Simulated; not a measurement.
Calculated with an electronic-structure code: AgCl, relaxation

input.yaml:

```yaml
crystal:
  lattice:
    - [0.0, 4.243403, 0.0]
    - [4.243403, 0.0, 0.0]
    - [2.121702, 2.121702, -5.180678]
  atoms:
    - { symbol: Ag, position: [0.117, 0.117, 0.766] }
    - { symbol: Ag, position: [0.883, 0.883, 0.234] }
    - { symbol: Cl, position: [0.347, 0.347, 0.306] }
    - { symbol: Cl, position: [0.653, 0.653, 0.694] }
  symmetry: { tolerance: 0.0003 }
kpoints:
  mp_grid: { grid: [5, 5, 5], shift: [0, 0, 0] }
magnetization:
  noncollinear: true
  spin_orbit: true
scf:
  occupations: { method: fermi_dirac }
  lower_state_search: "off"
hamiltonian:
  pseudopotentials: { kind: paw_fr }
  xc: r2scan
basis:
  ecutwfc: 500
  fft_grid_basis: typed
relax:
  max_steps: 40
  cell: { p_target: 0.0 }
  f_tol: 0.03
output:
  forces: true
  stress: true
  eigenvalues: true
  bader: true
  populations: true
  elf: true
  write_potential: true
  volumetric_format: npy
  dos:
    e_range: [-12, 8]
    de: 0.05
    projected: { site_lists: { Ag: [Ag], Cl: [Cl] } }
    method: { smearing: { sigma: 0.1, scheme: gaussian } }
  write_density: true
checkpoint:
  read: saved_state
```

Run with:

```bash
dft run input.yaml --threads 2 --pin off --max-ram 3584MiB --backend cpu --events-out ev --progress --plain --runs-dir out
```

Origin of the cell: a known structure type with other elements, at an estimated volume, so it need not be a known compound.

The smearing width isn't typed, so it takes its default of 0.1 eV.

The saved state is a converged single point of the same cell.

Steps («new basis» is an SCF on plane waves selected anew at the same cell):

```json
{"step": "1", "ΔF (meV/atom)": "0.0", "max force component (eV/Å)": "1.480", "P (GPa)": "2.85", "volume (Å³)": "93.29", "SCF iterations": "6", "step was": "accepted"}
{"step": "2", "ΔF (meV/atom)": "-195.5", "max force component (eV/Å)": "0.367", "P (GPa)": "1.46", "volume (Å³)": "87.15", "SCF iterations": "9", "step was": "accepted"}
{"step": "3", "ΔF (meV/atom)": "-276.2", "max force component (eV/Å)": "0.193", "P (GPa)": "0.86", "volume (Å³)": "85.38", "SCF iterations": "8", "step was": "accepted"}
{"step": "4", "ΔF (meV/atom)": "-300.4", "max force component (eV/Å)": "0.149", "P (GPa)": "3.39", "volume (Å³)": "82.10", "SCF iterations": "7", "step was": "accepted"}
{"step": "5", "ΔF (meV/atom)": "-315.5", "max force component (eV/Å)": "0.077", "P (GPa)": "0.09", "volume (Å³)": "87.48", "SCF iterations": "9", "step was": "accepted"}
{"step": "6", "ΔF (meV/atom)": "-316.6", "max force component (eV/Å)": "0.016", "P (GPa)": "0.03", "volume (Å³)": "88.18", "SCF iterations": "7", "step was": "accepted"}
{"step": "7", "ΔF (meV/atom)": "-316.7", "max force component (eV/Å)": "0.005", "P (GPa)": "0.04", "volume (Å³)": "88.32", "SCF iterations": "8", "step was": "accepted"}
{"step": "8", "ΔF (meV/atom)": "-317.3", "max force component (eV/Å)": "0.005", "P (GPa)": "0.04", "volume (Å³)": "88.32", "SCF iterations": "7", "step was": "new basis"}
{"step": "9", "ΔF (meV/atom)": "-317.3", "max force component (eV/Å)": "0.001", "P (GPa)": "0.00", "volume (Å³)": "88.50", "SCF iterations": "7", "step was": "accepted"}
{"step": "10", "ΔF (meV/atom)": "-317.3", "max force component (eV/Å)": "0.001", "P (GPa)": "0.00", "volume (Å³)": "88.50", "SCF iterations": "6", "step was": "new basis"}
```

The starting structure.

Space group I4/mmm (No. 139); the run's cell has a = 4.243 Å, b = 4.243 Å, c = 5.987 Å, α = 69.24°, β = 69.24°, γ = 90.00°. Shortest distances: Ag–Cl 2.38 Å, Ag–Ag 2.42 Å, Cl–Cl 3.17 Å.

After:

Space group I4/mmm (No. 139); the run's cell has a = 3.791 Å, b = 3.791 Å, c = 6.717 Å, α = 73.61°, β = 73.61°, γ = 90.00°. Shortest distances: Ag–Cl 2.68 Å, Ag–Ag 3.14 Å, Cl–Cl 3.42 Å.

```
CELL_PARAMETERS angstrom
0.00000 3.79066 0.00000
3.79066 0.00000 0.00000
1.89533 1.89533 -6.15941
ATOMIC_POSITIONS crystal
Ag 0.12762 0.12762 0.74476
Ag 0.87238 0.87238 0.25524
Cl 0.36114 0.36114 0.27772
Cl 0.63886 0.63886 0.72228
```

| Item | Value |
| --- | --- |
| Free energy lowered by | 317.3 meV/atom |
| Volume change | -5.12 % |
| Final pressure | 0.00 GPa |
| Relaxation steps listed | 10 |
| Formation energy (elements under the same functional, gases as molecules, uncorrected) | -0.566 eV/atom |

Caveats: the relaxation held the start's symmetry, so the end may be a saddle point.

Time: 290 s of wall time on 2 CPU thread(s) of a shared host, from a saved density.
